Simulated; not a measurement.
## TaGe2: convergence with scf exx energy threshold

The system is TaGe2.

```xyz
3
Lattice="4.3291 0.0000 0.0000 -2.1646 3.7491 0.0000 0.0000 0.0000 3.0405" Properties=species:S:1:pos:R:3 pbc="T T T"
Ta    0.0000    0.0000    0.0000
Ge    0.0000    2.4994    1.5203
Ge    2.1646    1.2497    1.5203
```

The cell was built by a generator and needn't be a form met in nature.

| Item | Value |
| --- | --- |
| Program | unnamed code |
| Task | convergence study |
| Functional | PBE0 |
| Potentials or basis | built-in PAW |
| Cutoff | 420 eV (not typed: the program's choice for these potentials) |
| k mesh | 4 × 4 × 5 |
| Occupations | methfessel-paxton, width 0.1 eV |
| Spin | no spin polarisation |

These are the settings of the first run; the series varies scf exx energy threshold, with any setting tied to it.

Hardware: 2 threads of Arm Neoverse V2, on a shared host.

| scf exx energy threshold | energy less the tightest run, at zero smearing (meV/atom) | SCF cycles | CPU time (s) | peak memory (GiB) |
| --- | --- | --- | --- | --- |
| 0.01 | 0.00 | 31 | 34 | 0.88 |
| 0.001 | 0.00 | 30 | 34 | 0.88 |
| 0.0001 | 0.00 | 30 | 34 | 0.88 |
| 1e-05 | 0.00 | 27 | 33 | 0.87 |
| 1e-06 | 0.00 | 30 | 34 | 0.88 |
| 1e-07 | 0.00 | 34 | 37 | 0.89 |

Against the tightest run, the energy stays within 1 meV/atom from 0.01 on. The tightest run that finished is the yardstick and may itself not be fully converged.

Caveat, for the tightest run too: the k mesh is coarse (spacing up to 0.42 Å⁻¹), so the values aren't converged, least of all with exact exchange. The run has no spin-orbit coupling, so splittings on Ta are missing.
